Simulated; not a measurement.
Level of theory: DFT PBE, scalar-relativistic, plane waves, PAW, and for the lanthanide a 4f-in-core norm-conserving potential. All cells share a 690 eV cutoff and Γ-centred k meshes spaced at most about 0.3 Å⁻¹ (about 0.25 or finer for metals, 2π included). Spin is collinear.

All energies are static (0 K, no zero-point motion).

Question: Order these relaxed structures of HoNbTe3 by energy, lowest first, with the energy over the lowest of them.
A.
(parallel moments up to 0.6 μB)
Space group P4/mmm (No. 123). a = 3.922 Å, b = 3.922 Å, c = 9.591 Å, α = 90.00°, β = 90.00°, γ = 90.00°
```csv
atom,site,symmetry,x,y,z
Ho,1c,4/mmm,0.5000,0.5000,0.0000
Nb,1b,4/mmm,0.0000,0.0000,0.5000
Te,2h,4mm,0.5000,0.5000,0.3321
Te,1a,4/mmm,0.0000,0.0000,0.0000
```

B.
(parallel moments up to 0.2 μB)
Space group Pm-3m (No. 221). a = 5.417 Å, b = 5.417 Å, c = 5.417 Å, α = 90.00°, β = 90.00°, γ = 90.00°
```
atom  site  symmetry       x       y       z
  Ho    1b      m-3m  0.5000  0.5000  0.5000
  Nb    1a      m-3m  0.0000  0.0000  0.0000
  Te    3d    4/mm.m  0.0000  0.5000  0.0000
```

C.
(parallel moments up to 3.2 μB, with smaller opposite ones on Te)
Space group Pm-3m (No. 221). a = 5.726 Å, b = 5.726 Å, c = 5.726 Å, α = 90.00°, β = 90.00°, γ = 90.00°
| atom | site | symmetry | x | y | z |
| --- | --- | --- | --- | --- | --- |
| Ho | 1b | m-3m | 0.5000 | 0.5000 | 0.5000 |
| Nb | 1a | m-3m | 0.0000 | 0.0000 | 0.0000 |
| Te | 3c | 4/mm.m | 0.5000 | 0.5000 | 0.0000 |

Answer: A (0 meV/atom), B (283 meV/atom), C (808 meV/atom). Forms: A P4/mmm; B cubic perovskite type, Pm-3m; C cubic perovskite type, Pm-3m. Counting Te atoms around Ho and Nb (those within 1.25 times the shortest such distance or 1.15 times the sum of covalent radii, 1.27 where that leaves under three; a plus sign parts nearer from farther groups; the shortest distance is added where it exceeds 1.18 times the sum of covalent radii): A has Ho 4+2, Nb 8; B has Ho 12, Nb 6; C has Ho 6, Nb 12 from 4.0 Å. All come from invented guesses. The lowest form computed isn't among them: it has space group P6_3/mmc (No. 194), 28.6 Å³/atom and lies 45 meV/atom below the best shown.

These runs have no spin–orbit coupling, which can matter for Te. The magnetic state reached may not be the lowest. Cells relaxed within their symmetry can be saddle points. Some candidate types were left out of the draw beforehand, so a known form may be missing.

The lanthanide is trivalent by construction, without f bands, f moments or other valences.
